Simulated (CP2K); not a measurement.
HgS:

```
Hg S
1.0
     3.71869    0.00000    0.00000
     0.00000    3.71869    0.00000
     0.00000    0.00000    3.71869
Hg S
1 1
Direct
  0.00000 0.00000 0.00000
  0.50000 0.50000 0.50000
```

The cell was built by a generator and needn't be a form met in nature.

Base run:

* Program: CP2K 2026.2
* Functional: vdW-DF-cx
* Potentials or basis: POTENTIAL_UZH Hg GTH-PBE-q12, S GTH-PBE-q6; TZVP-MOLOPT-PBE-GTH basis
* Density cutoff: 9184 eV
* k mesh: 7 × 7 × 7
* Occupations: fermi-dirac, width 0.05 eV
* Spin: no spin polarisation

Its results: band gap on the k mesh none (metal or under the smearing width); pressure -9.4 GPa.

Question: The run is repeated on the same cell with these changes: functional from vdW-DF-cx to PBE. What comes out?

Answer: Band gap on the k mesh none (metal or under the smearing width); pressure -7.1 GPa.

Caveats: the basis of atomic orbitals isn't converged, which shifts pressures, moduli and gaps; the potentials were made for another functional, which shifts forces and pressure (some runs).

Wall times with 2 atoms in the input: PBE single point, 20 s; vdW-DF-cx single point, 22 s. They ran on one thread of Arm Neoverse V2. Launch command: `OMP_NUM_THREADS=1 cp2k.psmp -i hgs_scf.inp -o hgs_scf.out`. This isn't a like-for-like benchmark. The hosts were shared with other jobs, which can slow a run.
